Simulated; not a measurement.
# AlIn3As4 (ordering on zincblende): the band gap by level of theory

All numbers come from an electronic-structure code. The cell comes from a prototype generator: it can be a known phase or a hypothetical one. No magnetic order is allowed.

The cell is an ordered 8-atom cell of AlIn3As4 on the zincblende lattice (P-43m); cell and atoms were relaxed with r2SCAN. The symmetry is P-43m (No. 215, cubic); conventional cell a = 5.995 Å, 26.94 Å³ an atom. Al has 4 As at 2.48 Å; As has 1 Al at 2.48 Å and 3 In at 2.64 Å; In has 4 As at 2.64 Å.

```
CELL_PARAMETERS angstrom
5.99521 0.00000 0.00000
0.00000 5.99521 0.00000
0.00000 0.00000 5.99521
ATOMIC_POSITIONS crystal
Al 0.00000 0.00000 0.00000
As 0.23915 0.23915 0.23915
In 0.50000 0.50000 0.00000
As 0.76085 0.76085 0.23915
In 0.50000 0.00000 0.50000
As 0.76085 0.23915 0.76085
In 0.00000 0.50000 0.50000
As 0.23915 0.76085 0.76085
```

On this one geometry the levels give:
```json
{"level": "PBE", "k mesh": "4×4×4", "gap (eV)": "0.23", "kind": "direct", "edges": "Γ", "least direct gap (eV)": "0.23", "rough cost": "60 core-seconds"}
{"level": "PBE+SOC", "k mesh": "4×4×4", "gap (eV)": "0.12", "kind": "direct", "edges": "Γ", "least direct gap (eV)": "0.12", "rough cost": "3 core-minutes"}
{"level": "r2SCAN", "k mesh": "4×4×4", "gap (eV)": "0.69", "kind": "direct", "edges": "Γ", "least direct gap (eV)": "0.69", "rough cost": "40 core-seconds"}
{"level": "HSE06", "k mesh": "4×4×4", "gap (eV)": "0.96", "kind": "direct", "edges": "Γ", "least direct gap (eV)": "0.96", "rough cost": "20 core-minutes"}
{"level": "PBE0", "k mesh": "4×4×4", "gap (eV)": "1.51", "kind": "direct", "edges": "Γ", "least direct gap (eV)": "1.51", "rough cost": "22 core-minutes"}
```
PBE, PBE+SOC: smearing of 0.02 eV; the others have fixed occupations.
Wave cutoffs: 420 eV, 500 eV (r2SCAN).
Costs come from shared machines and give only the order; PBE's includes the band path. The runs had 4 threads of AMD EPYC 7R43 64-Core Processor (Zen 3) (shared host).

With HSE06 the gap is 0.96 eV and direct, at Γ. Spin-orbit coupling changes the PBE gap by -0.103 eV, to 0.12 eV; at Γ the threefold valence level splits into a fourfold and a twofold level 0.33 eV apart, the fourfold one on top. With so small a gap spin-orbit coupling can invert the bands, which the size of the gap doesn't show: the edges may have crossed and parted again.

r2SCAN covers 63 % of the step from PBE to HSE06. Spin-orbit coupling moves the least or the direct gap by up to 0.10 eV, so it has to be included where a tenth of an eV counts. All these functionals give a gap of the same kind, direct.

Only the levels marked +SOC include spin-orbit coupling.

The meshes of the hybrids are coarse, so their gaps aren't converged to the digits shown.
